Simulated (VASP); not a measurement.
# Ti16N15 (a cell with a defect) in VASP: relaxation of cell and atoms with PBE

Aim: the relaxation of cell and atoms of Ti16N15 (a cell with a defect) with PBE.

All numbers are computed with VASP 6.6.1; they aren't measurements. Logs are shortened: lines on timing, memory, paths and dates and some standing lists are left out, and cuts for length are marked.

## (1) Starting point

The cell holds a defect, 31 atoms: a = 7.344 Å, b = 7.344 Å, c = 7.344 Å, α = 109.47°, β = 109.47°, γ = 109.47°.

The cell was built by a generator and needn't be a form met in nature.

## (2) Relaxation of cell and atoms, PBE

The input, INCAR:

```
  PREC = Accurate
  ENCUT = 600
  EDIFF = 1E-6
  ISMEAR = 1
  SIGMA = 0.2
  LREAL = F
  LASPH = T
  NELM = 80
  ALGO = Normal
  ISIF = 3
  LWAVE = F
  LCHARG = F
  GGA = PE
  IBRION = 2
  NSW = 60
  EDIFFG = -0.005
  KPAR = 8
```

The input, KPOINTS:

```
Automatic mesh
0
Gamma
  5 5 5
```

The input, POSCAR:

```
Ti16N15
1.0
   -4.2400000000      4.2400000000      4.2400000000
    4.2400000000     -4.2400000000      4.2400000000
    4.2400000000      4.2400000000     -4.2400000000
Ti N
16 15
Direct
    0.0000000000      0.2500000000      0.7500000000
    0.0000000000      0.5000000000      0.5000000000
    0.0000000000      0.7500000000      0.2500000000
    0.2500000000      0.0000000000      0.7500000000
    0.0000000000      0.0000000000      0.0000000000
    0.2500000000      0.2500000000      0.5000000000
    0.2500000000      0.5000000000      0.2500000000
    0.5000000000      0.7500000000      0.7500000000
    0.2500000000      0.7500000000      0.0000000000
    0.5000000000      0.0000000000      0.5000000000
    0.5000000000      0.2500000000      0.2500000000
    0.7500000000      0.5000000000      0.7500000000
    0.5000000000      0.5000000000      0.0000000000
    0.7500000000      0.7500000000      0.5000000000
    0.7500000000      0.0000000000      0.2500000000
    0.7500000000      0.2500000000      0.0000000000
    0.5000000000      0.0000000000      0.0000000000
    0.5000000000      0.2500000000      0.7500000000
    0.7500000000      0.5000000000      0.2500000000
    0.5000000000      0.5000000000      0.5000000000
    0.7500000000      0.7500000000      0.0000000000
    0.7500000000      0.0000000000      0.7500000000
    0.0000000000      0.2500000000      0.2500000000
    0.7500000000      0.2500000000      0.5000000000
    0.0000000000      0.5000000000      0.0000000000
    0.0000000000      0.7500000000      0.7500000000
    0.2500000000      0.0000000000      0.2500000000
    0.0000000000      0.0000000000      0.5000000000
    0.2500000000      0.2500000000      0.0000000000
    0.2500000000      0.5000000000      0.7500000000
    0.2500000000      0.7500000000      0.5000000000
```

Potentials or basis: VASP PAW PBE potentials, release 64 (Ti_sv, N).

Command:

```sh
$ cat potpaw_PBE.64/Ti_sv/POTCAR potpaw_PBE.64/N/POTCAR > POTCAR
$ mpirun -np 8 vasp_std > vasp.out
```

OUTCAR:

```text
PREC = Accurate
   ENCUT = 600
   EDIFF = 1E-6
   ISMEAR = 1
   LREAL = F
   LASPH = T
   NELM = 80
   ISIF = 3
   GGA = PE
   IBRION = 2
   NSW = 60
   EDIFFG = -0.005

 ion  position               nearest neighbor table
   1  0.000  0.250  0.750-  22 2.12  24 2.12  25 2.12  28 2.12  29 2.12  30 2.12
   2  0.000  0.500  0.500-  19 2.12  23 2.12  24 2.12  26 2.12  30 2.12  31 2.12
   3  0.000  0.750  0.250-  19 2.12  21 2.12  25 2.12  27 2.12  28 2.12  31 2.12
   4  0.250  0.000  0.750-  17 2.12  18 2.12  26 2.12  28 2.12  29 2.12  31 2.12
   5  0.000  0.000  0.000-  21 2.12  22 2.12  23 2.12  26 2.12  27 2.12  29 2.12
   6  0.250  0.250  0.500-  18 2.12  20 2.12  23 2.12  27 2.12  28 2.12  30 2.12
   7  0.250  0.500  0.250-  20 2.12  23 2.12  25 2.12  29 2.12  31 2.12
   8  0.500  0.750  0.750-  17 2.12  20 2.12  21 2.12  22 2.12  30 2.12  31 2.12
   9  0.250  0.750  0.000-  17 2.12  25 2.12  26 2.12  27 2.12  30 2.12
  10  0.500  0.000  0.500-  18 2.12  22 2.12  24 2.12  27 2.12  31 2.12
  11  0.500  0.250  0.250-  17 2.12  19 2.12  20 2.12  24 2.12  27 2.12  29 2.12
  12  0.750  0.500  0.750-  18 2.12  20 2.12  21 2.12  24 2.12  25 2.12  26 2.12
  13  0.500  0.500  0.000-  18 2.12  19 2.12  21 2.12  29 2.12  30 2.12
  14  0.750  0.750  0.500-  19 2.12  20 2.12  22 2.12  26 2.12  28 2.12
  15  0.750  0.000  0.250-  17 2.12  21 2.12  23 2.12  24 2.12  28 2.12
  16  0.750  0.250  0.000-  17 2.12  18 2.12  19 2.12  22 2.12  23 2.12  25 2.12
  17  0.500  0.000  0.000-   4 2.12   8 2.12   9 2.12  11 2.12  15 2.12  16 2.12
  18  0.500  0.250  0.750-   4 2.12   6 2.12  10 2.12  12 2.12  13 2.12  16 2.12
  19  0.750  0.500  0.250-   2 2.12   3 2.12  11 2.12  13 2.12  14 2.12  16 2.12
  20  0.500  0.500  0.500-   6 2.12   7 2.12   8 2.12  11 2.12  12 2.12  14 2.12
  21  0.750  0.750  0.000-   3 2.12   5 2.12   8 2.12  12 2.12  13 2.12  15 2.12
[... 8 lines left out ...]
  30  0.250  0.500  0.750-   1 2.12   2 2.12   6 2.12   8 2.12   9 2.12  13 2.12
  31  0.250  0.750  0.500-   2 2.12   3 2.12   4 2.12   7 2.12   8 2.12  10 2.12

  LATTYP: Found a body centered cubic cell.
 ALAT       =     8.4800000000

  Lattice vectors:

 A1 = (  -4.2400000000,   4.2400000000,   4.2400000000)
 A2 = (   4.2400000000,  -4.2400000000,   4.2400000000)
 A3 = (   4.2400000000,   4.2400000000,  -4.2400000000)

Analysis of symmetry for initial positions (statically):
=====================================================================
 Subroutine PRICEL returns:
 Original cell was already a primitive cell.

 Routine SETGRP: Setting up the symmetry group for a
 body centered cubic supercell.

 Subroutine GETGRP returns: Found 48 space group operations
 (whereof  8 operations were pure point group operations)
 out of a pool of 48 trial point group operations.

The static configuration has the point symmetry D_2d.
 The point group associated with its full space group is O_h .

Analysis of symmetry for dynamics (positions and initial velocities):
=====================================================================
 Subroutine PRICEL returns:
 Original cell was already a primitive cell.

 Routine SETGRP: Setting up the symmetry group for a
 body centered cubic supercell.

 Subroutine GETGRP returns: Found 48 space group operations
 (whereof  8 operations were pure point group operations)
 out of a pool of 48 trial point group operations.

The dynamic configuration has the point symmetry D_2d.
 The point group associated with its full space group is O_h .

 Subroutine INISYM returns: Found 48 space group operations
 (whereof  8 operations are pure point group operations),
 and found     1 'primitive' translations

----------------------------------------------------------------------------------------

                                     Primitive cell

  volume of cell :     304.9001

  direct lattice vectors                    reciprocal lattice vectors
    -4.240000000  4.240000000  4.240000000     0.000000000  0.117924528  0.117924528
     4.240000000 -4.240000000  4.240000000     0.117924528  0.000000000  0.117924528
     4.240000000  4.240000000 -4.240000000     0.117924528  0.117924528  0.000000000

  length of vectors
     7.343895424  7.343895424  7.343895424     0.166770467  0.166770467  0.166770467

  position of ions in fractional coordinates (direct lattice)
     0.000000000  0.250000000  0.750000000
     0.000000000  0.500000000  0.500000000
     0.000000000  0.750000000  0.250000000
     0.250000000  0.000000000  0.750000000
     0.000000000  0.000000000  0.000000000
     0.250000000  0.250000000  0.500000000
[... 23 lines left out ...]
     0.250000000  0.500000000  0.750000000
     0.250000000  0.750000000  0.500000000

  ion indices of the primitive-cell ions
   primitive index   ion index
                 1           1
                 2           2
                 3           3
                 4           4
                 5           5
                 6           6
[... 23 lines left out ...]
                30          30
                31          31

----------------------------------------------------------------------------------------

 KPOINTS: Automatic mesh

Automatic generation of k-mesh.
 Grid dimensions read from file:
 generate k-points for:    5    5    5

 Generating k-lattice:

  Cartesian coordinates                     Fractional coordinates (reciprocal lattice)
     0.000000000  0.023584906  0.023584906     0.200000000  0.000000000  0.000000000
     0.023584906  0.000000000  0.023584906     0.000000000  0.200000000  0.000000000
     0.023584906  0.023584906  0.000000000     0.000000000  0.000000000  0.200000000

  Length of vectors
     0.033354093  0.033354093  0.033354093

  Shift w.r.t. Gamma in fractional coordinates (k-lattice)
     0.000000000  0.000000000  0.000000000

 Subroutine IBZKPT returns following result:
 ===========================================

 Found     10 irreducible k-points:

 Following reciprocal coordinates:
            Coordinates               Weight
  0.000000  0.000000  0.000000      1.000000
  0.200000  0.000000  0.000000     12.000000
  0.400000  0.000000  0.000000     12.000000
  0.200000  0.200000  0.000000     24.000000
  0.400000  0.200000 -0.000000     24.000000
  0.200000  0.200000  0.200000      8.000000
 -0.200000  0.200000  0.200000      6.000000
 -0.400000  0.400000  0.200000     24.000000
 -0.400000 -0.400000  0.200000      8.000000
 -0.400000  0.400000  0.400000      6.000000
   k-points           NKPTS =     10   k-points in BZ     NKDIM =     10   number of bands    NBANDS=    160
   number of dos      NEDOS =    301   number of ions     NIONS =     31
   total plane-waves  NPLWV = 216000
   dimension x,y,z NGX =    60 NGY =   60 NGZ =   60
   dimension x,y,z NGXF=   120 NGYF=  120 NGZF=  120
   ions per type =              16  15
   NGX,Y,Z   is equivalent  to a cutoff of  13.58, 13.58, 13.58 a.u.
   NGXF,Y,Z  is equivalent  to a cutoff of  27.16, 27.16, 27.16 a.u.
 SYSTEM =  unknown system
   PREC   = accura    normal or accurate (medium, high low for compatibility)
   ISTART =      0    job   : 0-new  1-cont  2-samecut
   ICHARG =      2    charge: 1-file 2-atom 10-const
   ISPIN  =      1    spin polarized calculation?
   LNONCOLLINEAR =      F non collinear calculations
   LSORBIT =      F    spin-orbit coupling
   LASPH  =      T    aspherical Exc in radial PAW
   ENCUT  =  600.0 eV  44.10 Ry    6.64 a.u.  14.67 14.67 14.67*2*pi/ulx,y,z
   NELM   =     80;   NELMIN=  2; NELMDL= -5     # of ELM steps
   EDIFF  = 0.1E-05   stopping-criterion for ELM
   LREAL  =      F    real-space projection
   EDIFFG = -.5E-02   stopping-criterion for IOM
   NSW    =     60    number of steps for IOM
   IBRION =      2    ionic relax: 0-MD 1-quasi-New 2-CG
   NFREE  =      1    steps in history (QN), initial steepest desc. (CG)
   ISIF   =      3    stress and relaxation
   ISYM   =      2    0-nonsym 1-usesym 2-fastsym
   POTIM  = 0.5000    time-step for ionic-motion
   TEBEG  =    0.0;   TEEND  =   0.0 temperature during run
   PSTRESS=    0.0 pullay stress
   NELECT =     267.0000    total number of electrons
   NUPDOWN=      -1.0000    fix difference up-down
   EMIN   =  10.00;   EMAX   =-10.00  energy-range for DOS
   EFERMI =   0.00;   METHOD = LEGACY
   ISMEAR =     1;   SIGMA  =   0.20  broadening in eV -4-tet -1-fermi 0-gaus
   EFERMI_NEDOS =   21; number of points for ismear=-14 and -15
   IALGO  =     38    algorithm
   IMIX   =      4    mixing-type and parameters
     AMIX     =   0.40;   BMIX     =  1.00
     AMIX_MAG =   1.60;   BMIX_MAG =  1.00
  volume/ion in A,a.u.               =       9.84        66.37
  Fermi-wavevector in a.u.,A,eV,Ry     =   1.566244  2.959772 33.376724  2.453120
  Thomas-Fermi vector in A             =   2.668601
   LORBIT       =      0    0 simple, 1 ext, 2 COOP (PROOUT), +10 PAW based schemes
   GGA     = PE    functional components
   LHFCALC =     F    Hartree Fock is set to
   AEXX    =    0.0000 exact exchange contribution
   IVDW    =     0    specifies the selected vdW correction
   LEPSILON=     F    determine dielectric tensor
   LRPA    =     F    only Hartree local field effects (RPA)
 conjugate gradient relaxation of ions
 non-spin polarized calculation
 Methfessel and Paxton  Order N= 1 SIGMA  =   0.20
  energy-cutoff  :      600.00
  volume of cell :      304.90
 maximum number of plane-waves:     10209
   NGX = 29   NGY = 29   NGZ = 29

--------------------------------------- Ionic step        1  -------------------------------------------

 number of electron     266.9999961 magnetization

 Free energy of the ion-electron system (eV)
  ---------------------------------------------------
  ext. energy  EPLUGINS =         0.00000000
  ---------------------------------------------------
  free energy    TOTEN  =      -303.14834563 eV

  energy without entropy =     -303.14893027  energy(sigma->0) =     -303.14854051

------------------------ aborting loop because EDIFF is reached ----------------------------------------

  FORCE on cell =-STRESS in cart. coord.  units (eV):
  Direction    XX          YY          ZZ          XY          YZ          ZX
  --------------------------------------------------------------------------------------
  -------------------------------------------------------------------------------------
  Total        0.4694692      0.4694692      0.4694692      0.0000000     -0.0000000     -0.0000000
  in kB        2.4669486      2.4669486      2.4669486      0.0000000     -0.0000000     -0.0000000
  external PRESSURE =       2.4669486 kB  Pullay stress =       0.0000000 kB
[... 440 lines left out ...]
  energy  without entropy=     -303.3183514417  energy(sigma->0) =     -303.33287919

--------------------------------------- Ionic step        8  -------------------------------------------

 number of electron     266.9999960 magnetization

 Free energy of the ion-electron system (eV)
  ---------------------------------------------------
  ext. energy  EPLUGINS =         0.00000000
  ---------------------------------------------------
  free energy    TOTEN  =      -303.34014635 eV

  energy without entropy =     -303.31827527  energy(sigma->0) =     -303.33285599

 E-fermi :  11.1353     XC(G=0): -12.8651

 val. band max:       11.1237939773   @ k =   0.4000   0.0000   0.0000
 cond. band min:      11.1485974601   @ k =   0.2000   0.2000   0.0000
 fundamental gap:      0.0248034828
 Fermi energy:        11.1352634924

 k-point     1 :       0.0000    0.0000    0.0000
  band No.  band energies     occupation
      1     -46.7135      2.00000
      2     -46.6887      2.00000
      3     -46.6887      2.00000
      4     -46.6887      2.00000
      5     -46.5942      2.00000
      6     -46.5743      2.00000
[... 1469 lines left out ...]
    144      12.3882     -0.00000
    145      12.4061     -0.00000
 [bands above 145 left out]

------------------------ aborting loop because EDIFF is reached ----------------------------------------

  FORCE on cell =-STRESS in cart. coord.  units (eV):
  Direction    XX          YY          ZZ          XY          YZ          ZX
  --------------------------------------------------------------------------------------
  -------------------------------------------------------------------------------------
  Total        0.0352808      0.0352808      0.0352808      0.0000000      0.0000000      0.0000000
  in kB        0.1843700      0.1843700      0.1843700      0.0000000      0.0000000      0.0000000
  external PRESSURE =       0.1843700 kB  Pullay stress =       0.0000000 kB
[... 46 lines left out ...]
  FREE ENERGIE OF THE ION-ELECTRON SYSTEM (eV)
  ---------------------------------------------------
  free  energy   TOTEN  =      -303.3401463515 eV

  energy  without entropy=     -303.3182752709  energy(sigma->0) =     -303.33285599

 reached required accuracy - stopping structural energy minimisation
```

Run time: 25 min. Hardware: 8 MPI ranks of AMD EPYC 7R13 (Zen 3), shared host; peak memory 0.79 GiB.

Results:

| Item | Value |
| --- | --- |
| Free energy | -303.3401 eV |
| Relaxed volume | 9.89 Å³/atom |
| Relaxed cell | a = 7.357 Å, b = 7.357 Å, c = 7.357 Å, α = 109.47°, β = 109.47°, γ = 109.47° |
| Space group after relaxing (to 0.05 Å) | Im-3m (No. 229) |
| Energy gained by relaxing | 6.2 meV/atom |
| Ionic steps | 8 |
| Pressure after relaxing | 0.0 GPa |
| Band gap on the k mesh | none (metal or under the smearing width) |

Forces on the atoms (eV/Å):
```
Ti   0.000  0.000  0.000
Ti   0.000  0.000  0.000
Ti   0.000  0.000  0.000
Ti   0.000  0.000  0.000
Ti   0.000  0.000  0.000
Ti   0.000  0.000  0.000
Ti   0.000  0.000 -0.002
Ti   0.000  0.000  0.000
Ti   0.000 -0.002  0.000
Ti   0.002  0.000  0.000
Ti   0.000  0.000  0.000
Ti   0.000  0.000  0.000
Ti  -0.002  0.000  0.000
Ti   0.000  0.002  0.000
Ti   0.000  0.000  0.002
Ti   0.000  0.000  0.000
N    0.000  0.001 -0.001
N    0.000  0.000  0.000
N    0.001 -0.001  0.000
N    0.000 -0.001  0.001
N    0.001  0.000 -0.001
N   -0.001 -0.001  0.000
N    0.000  0.000  0.000
N   -0.001  0.000 -0.001
N    0.000  0.001  0.001
N    0.000  0.000  0.000
N   -0.001  0.001  0.000
N    0.000 -0.001 -0.001
N    0.001  0.000  0.001
N    0.001  0.001  0.000
N   -0.001  0.000  0.001
```

The path:
| step | energy change (eV) | largest force (eV/Å) | pressure (GPa) | volume (Å³) |
| --- | --- | --- | --- | --- |
| 1 | 0.0000 | 0.6994 | 0.25 | 304.90 |
| 2 | -0.1166 | 0.4220 | 0.07 | 305.57 |
| 3 | -0.1856 | 0.1212 | 0.02 | 306.62 |
| 4 | -0.1857 | 0.1197 | 0.00 | 306.59 |
| 5 | -0.1917 | 0.0123 | 0.00 | 306.62 |
| 6 | -0.1918 | 0.0065 | -0.01 | 306.62 |
| 7 | -0.1918 | 0.0056 | -0.01 | 306.62 |
| 8 | -0.1918 | 0.0022 | 0.02 | 306.59 |

Final structure:
```
Ti N
1.0
    -4.24782    4.24782    4.24782
     4.24782   -4.24782    4.24782
     4.24782    4.24782   -4.24782
Ti N
16 15
Direct
  0.00000 0.25000 0.75000
  0.00000 0.50000 0.50000
  0.00000 0.75000 0.25000
  0.25000 0.00000 0.75000
  0.00000 0.00000 0.00000
  0.25000 0.25000 0.50000
  0.23977 0.48977 0.25000
  0.50000 0.75000 0.75000
  0.23977 0.75000 0.98977
  0.50000 0.01023 0.51023
  0.50000 0.25000 0.25000
  0.75000 0.50000 0.75000
  0.50000 0.48977 0.98977
  0.76023 0.75000 0.51023
  0.76023 0.01023 0.25000
  0.75000 0.25000 0.00000
  0.50000 0.99869 0.00131
  0.50000 0.25000 0.75000
  0.74869 0.50131 0.25000
  0.50000 0.50131 0.49869
  0.74869 0.75000 0.00131
  0.74869 0.99869 0.74737
  0.00000 0.25000 0.25000
  0.74869 0.24737 0.49869
  0.00263 0.50131 0.00131
  0.00000 0.75000 0.75000
  0.25131 0.99869 0.25000
  0.99737 0.99869 0.49869
  0.25131 0.25263 0.00131
  0.25131 0.50131 0.75263
  0.25131 0.75000 0.49869
```
